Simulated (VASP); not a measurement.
# HO: hyperfine tensors, by functional

HO, molecule in box, 2 atoms in the cell.

| Functional | Contact coupling of H (MHz) | Contact coupling of O (MHz) | Time (s) |
|---|---|---|---|
| PBE | -62.6 | -26.1 | 131 |
| HSE06 | -70.6 | -42.0 | 185 |
| PBE0 | -70.2 | -42.5 | 126 |

## Input of the first row

INCAR:
```
ALGO = Normal
EDIFF = 1E-7
ENCUT = 600
GGA = PE
ISMEAR = 0
ISPIN = 2
LASPH = T
LCHARG = F
LHYPERFINE = T
LORBIT = 11
LREAL = F
LWAVE = F
MAGMOM = 0.5 0.5
NELM = 120
NGYROMAG = -5.7742 42.5775
NUPDOWN = 1
PREC = Accurate
SIGMA = 0.01
```

KPOINTS:
```
k-points
0
Gamma
  1 1 1
```

POSCAR:
```
HO
1.0
    9.0000000000      0.0000000000      0.0000000000
    0.0000000000      8.0000000000      0.0000000000
    0.0000000000      0.0000000000      8.0000000000
O H
1 1
Direct
    0.5564079800      0.4937245145      0.5010114048
    0.4468650200      0.4987544855      0.4994945952
```

Commands:
```
cat potpaw_PBE.64/O/POTCAR potpaw_PBE.64/H/POTCAR > POTCAR
mpirun -np 4 vasp_gam > vasp.out
```

VASP 6.6.1 took 131 s on 4 cores (Intel Xeon Platinum 8259CL @ 2.50GHz (Skylake/Cascade Lake)), a shared host.
